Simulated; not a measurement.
The calculation used DFT PBE, scalar-relativistic, plane waves, PAW. All cells share a 420 eV cutoff and Γ-centred k meshes spaced about 0.3 Å⁻¹ or finer (0.25 for metals, 2π included). No spin polarisation.

All energies are static (0 K, no zero-point motion).

Two relaxed structures of SrMgTa3Sb:

A. Space group P2/m (No. 10), monoclinic, a = 5.750 Å, b = 4.675 Å, c = 6.019 Å, β = 115.7°. Around Sr lie 6 Ta at 3.42–3.56 Å, 4 Mg at 3.71 Å, 4 Sb at 3.81 Å and 4 Ta at 3.91 Å; Mg is surrounded by 6 Ta at 3.01–3.09 Å, 2 Sb at 3.14 Å and 4 Sr at 3.71 Å; Ta on a site of symmetry m is surrounded by 3 Ta at 2.74–2.86 Å, 2 Sb at 2.93 Å, 2 Mg at 3.09 Å, 3 Sr at 3.42–3.56 Å and 1 Ta at 3.53 Å; Ta on a site of symmetry 2/m is surrounded by 4 Ta at 2.74 Å, 2 Sb at 2.88 Å, 2 Mg at 3.01 Å and 4 Sr at 3.91 Å; Sb has 6 Ta at 2.88–2.93 Å, 2 Mg at 3.14 Å and 4 Sr at 3.81 Å.

B. Space group P4mm (No. 99), tetragonal, a = 4.149 Å, c = 9.476 Å. Sr has 4 Ta at 3.34 Å, 1 Mg at 3.83 Å, 4 Ta at 3.96 Å and 4 Sr at 4.15 Å; Mg is surrounded by 4 Sb at 2.93 Å, 4 Ta at 3.08 Å and 1 Sr at 3.83 Å; Ta on a site of symmetry 2mm has 2 Ta at 2.72 Å, 4 Ta at 2.93 Å, 2 Mg at 3.08 Å, 2 Sb at 3.13 Å and 2 Sr at 3.96 Å; Ta on a site of symmetry 4mm is surrounded by 4 Ta at 2.72 Å and 4 Sr at 3.34 Å; Sb has 4 Mg at 2.93 Å and 4 Ta at 3.13 Å.

Problem. Which form is favoured at zero pressure, and by what margin per atom?

Solution. A is lower, by 102 meV/atom. A has space group P2/m (No. 10), 24.3 Å³/atom and no gap on its mesh; B has space group P4mm (No. 99), 27.2 Å³/atom and no gap. Counting Mg, Sr or Ta atoms around Sb (for each partner element, those within 1.25 times its shortest distance or 1.15 times the sum of covalent radii, where it is the nearest in units of that sum or under 1.3; a plus sign parts groups by distance over the sum of covalent radii), A has Sb 6+6 and B has Sb 8. The denser one is the lower, and pressure would at first widen the difference. Even the lower one lies +0.24 eV/atom against the reference forms of the elements (uncorrected), so neither is stable at this level. Both come from trial cells of a structure search.

Spin–orbit coupling, which can matter for Sb and Ta, is left out. With atoms moved at random, A came back. B had no clear such test and can be a saddle point.

Wall time of the runs, where recorded: PBE cell relaxation (2 runs, 6 atoms), 90 to 91 s each on one thread; PBE phonon run, 6.1 min on 3 threads. They ran on Intel Xeon 6975P-C (Granite Rapids). Launch command of the longest: `dft run input.yaml --threads 3 --pin off --max-ram 7680MiB --backend cpu --events-out ev --progress --plain --runs-dir out`. This isn't a like-for-like benchmark. The hosts were shared, and the program was a development build.
